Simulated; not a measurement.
Computed with DFT PBE, scalar-relativistic, plane waves, PAW. The screen uses 420 eV, coarse Γ-centred meshes (up to 0.6 Å⁻¹ on the start cell), Gaussian smearing of 0.2 eV, tolerances of 0.08 eV/Å and 0.8 GPa and 16 steps at most, with the symmetry of each start kept. No spin polarisation. Energies are free energies per atom, good to about 0.1 eV/atom between metallic cells, end volumes are rough, and groups of ends are read at 0.1 Å.

Two unrelaxed guesses for HfCl6:

A.

```cif
data_structure
_symmetry_space_group_name_H-M 'P4/mmm'
_symmetry_Int_Tables_number 123
_cell_length_a 5.5576
_cell_length_b 5.5576
_cell_length_c 6.8203
_cell_angle_alpha 90.000
_cell_angle_beta 90.000
_cell_angle_gamma 90.000
_cell_volume 210.66
loop_
_atom_site_label
_atom_site_type_symbol
_atom_site_symmetry_multiplicity
_atom_site_Wyckoff_symbol
_atom_site_fract_x
_atom_site_fract_y
_atom_site_fract_z
_atom_site_occupancy
Hf1 Hf 1 a 0.00000 0.00000 0.00000 1
Cl1 Cl 4 i 0.00000 0.50000 0.30530 1
Cl2 Cl 2 g 0.00000 0.00000 0.67384 1
```

B.

```cif
data_structure
_symmetry_space_group_name_H-M 'P2/c'
_symmetry_Int_Tables_number 13
_cell_length_a 8.0000
_cell_length_b 7.4000
_cell_length_c 6.2000
_cell_angle_alpha 90.000
_cell_angle_beta 90.000
_cell_angle_gamma 90.000
_cell_volume 367.04
loop_
_atom_site_label
_atom_site_type_symbol
_atom_site_symmetry_multiplicity
_atom_site_Wyckoff_symbol
_atom_site_fract_x
_atom_site_fract_y
_atom_site_fract_z
_atom_site_occupancy
Hf1 Hf 2 e 0.00000 0.86500 0.75000 1
Cl1 Cl 2 f 0.50000 0.25000 0.25000 1
Cl2 Cl 2 f 0.50000 0.52000 0.25000 1
Cl3 Cl 4 g 0.83000 0.64000 0.59500 1
Cl4 Cl 4 g 0.82000 0.87200 0.08000 1
```

Question: Does the order of the two change on relaxation?

Answer: As given, B is lower by 1.31 eV/atom. Relaxed, B is lower by 0.58 eV/atom, so the order holds. A goes from P4/mmm at 30.1 Å³/atom to P4/mmm at 29.6 Å³/atom and gains 0.90 eV/atom. B goes from P2/c at 26.2 Å³/atom to P2/c at 40.0 Å³/atom and gains 0.18 eV/atom. The closest pair in A goes from Hf–Cl at 2.22 Å to Cl–Cl at 2.68 Å. At the end: counting Cl atoms around Hf (those within 1.25 times the shortest such distance or 1.15 times the sum of covalent radii, 1.27 where that leaves under three), A has Hf 10 and B has Hf 6. B holds Cl–Cl pairs (shortest 2.00 Å); in A the shortest Cl–Cl distance is 2.68 Å.

Weakly bound directions are ill-defined at this level, which has no dispersion term (P4/mmm, P2/c), and this can change margins and order among such cells. Spin–orbit coupling, which can matter for Hf, is left out.

Of two of the runs behind this (PBE cell relaxation; inputs of 7 to 14 atoms), the shorter needed 19 s of wall time and the longer 78 s, on one thread of AMD EPYC 9R45 (Zen 5). Launch command: `dft run input.yaml --threads 1 --pin off --max-ram 2560MiB --backend cpu --events-out ev --progress --plain --runs-dir out`. The hosts were shared with other jobs. The program was a development build.
